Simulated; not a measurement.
These are results of an electronic-structure code, DFT PBE, scalar-relativistic, plane waves, PAW, not measurements. Settings: cutoff 420 eV, Γ-centred meshes spaced at most about 0.3 Å⁻¹, and about 0.25 Å⁻¹ or finer for metals (2π included), Gaussian smearing. Collinear spin in cells that started with moments and kept them past the coarse steps, no spin elsewhere.

All energies are static (0 K, no zero-point motion). All come from trial cells, and lower structures may exist.

Question: These unrelaxed guesses for CdRuC6N6 are each relaxed within their symmetry. Order them by the energy at which they end, lowest first.
1.

```
Cd Ru C N
1.0
     0.00000    5.16350    5.16350
     5.16350    0.00000    5.16350
     5.16350    5.16350    0.00000
Cd Ru C N
1 1 6 6
Direct
  0.50000 0.50000 0.50000
  0.00000 0.00000 0.00000
  0.81640 0.18360 0.18360
  0.18360 0.81640 0.18360
  0.18360 0.18360 0.81640
  0.18360 0.81640 0.81640
  0.81640 0.18360 0.81640
  0.81640 0.81640 0.18360
  0.70311 0.29689 0.29689
  0.29689 0.70311 0.29689
  0.29689 0.29689 0.70311
  0.29689 0.70311 0.70311
  0.70311 0.29689 0.70311
  0.70311 0.70311 0.29689
```

2.

```
Cd Ru C N
1.0
     0.00000    5.15600    5.15600
     5.15600    0.00000    5.15600
     5.15600    5.15600    0.00000
Cd Ru C N
1 1 6 6
Direct
  0.00000 0.00000 0.00000
  0.50000 0.50000 0.50000
  0.80595 0.19405 0.19405
  0.19405 0.80595 0.19405
  0.19405 0.19405 0.80595
  0.19405 0.80595 0.80595
  0.80595 0.19405 0.80595
  0.80595 0.80595 0.19405
  0.69249 0.30751 0.30751
  0.30751 0.69249 0.30751
  0.30751 0.30751 0.69249
  0.30751 0.69249 0.69249
  0.69249 0.30751 0.69249
  0.69249 0.69249 0.30751
```

Answer: 1 (ends in Fm-3m, 0 meV/atom), 2 (ends in Fm-3m, 164 meV/atom). Even the lowest end lies +0.51 eV/atom against the elements.

The magnetic state reached may not be the lowest. Cells relaxed within their symmetry can be saddle points. Some candidate types were left out of the draw beforehand, so a known form may be missing.

Run times: of two of the runs behind this (PBE cell relaxation; inputs of 14 atoms), the shorter needed 55 s of wall time and the longer 2.2 min, on one thread of Intel Xeon 6975P-C (Granite Rapids). Launch command: `dft run input.yaml --threads 1 --pin off --max-ram 2560MiB --backend cpu --events-out ev --progress --plain --runs-dir out`. The hosts were shared with other jobs. The program was a development build.
